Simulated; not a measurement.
# Zr₃N₄ — ⁹¹Zr NMR of the central transition

Cell: a structure deposited in the COD whose atoms were relaxed with PBE, the cell held.

Space group I-43d (No. 220); a = 6.7400 Å.

```
site  Wyckoff  site symmetry       x       y       z
  Zr      12a           -4..  0.3750  0.0000  0.2500
   N      16c            .3.  0.0687  0.0687  0.0687
```

One atom of each set is listed; the run and its k-mesh use a cell of 14 atoms with edges of 5.84, 5.84, 5.84 Å.

Method: Kohn–Sham DFT, r2SCAN, plane waves and PAW, scalar-relativistic, 500 eV cutoff, Γ-centred 6×6×6 k-points, Fermi–Dirac smearing 0.02 eV.

⁹¹Zr has I = 5/2 and Q = -176.0 mb (Pyykkö 2018); at 23.5 T its Larmor frequency is ν₀ = 93.4 MHz. Only the quadrupole interaction is simulated: positions count from each site's isotropic chemical shift, and shift anisotropy, dipolar and J coupling are left out.

Simulated pattern of one Zr site (static powder, Gaussian broadening 10 kHz):

(offset (kHz), height): (-430.8, 0), (-400.9, 97), (-370.9, 100), (-341.0, 66), (-311.1, 54), (-281.2, 47), (-251.2, 43), (-221.3, 40), (-191.4, 38), (-161.5, 37), (-131.6, 35), (-101.6, 36), (-71.7, 34), (-41.8, 34), (-11.9, 34), (18.1, 27), (48.0, 28), (77.9, 30), (107.8, 33), (137.7, 38), (167.7, 46), (197.6, 71), (227.5, 69), (257.4, 0)

Problem. Which |C_Q| and η does the pattern imply?

Solution. The pattern spans 619 kHz before broadening and its centre of gravity is at -119 kHz, which fixes P_Q; the places of the horns and steps fix η. That gives P_Q = 43.0 MHz, |C_Q| = 43.0 MHz and η = 0.00. The sign of C_Q can't be read from the pattern.

An axis of threefold or higher order runs through Zr, so V_zz lies along it and η is zero.

Without spin–orbit coupling (the program notes it for Zr) the gradients can shift by some per cent, and by up to a factor of two, as the program warns.

The run behind this (14 atoms in its input) took 14 s on 4 threads of Intel Xeon Platinum 8259CL (Skylake/Cascade Lake), with a peak memory of 0.99 GiB. The command was `dft run input.yaml --threads 4 --pin off --max-ram 8192MiB --backend cpu --events-out ev --progress --plain --runs-dir out`. The host was shared with other jobs. The program was a development build.
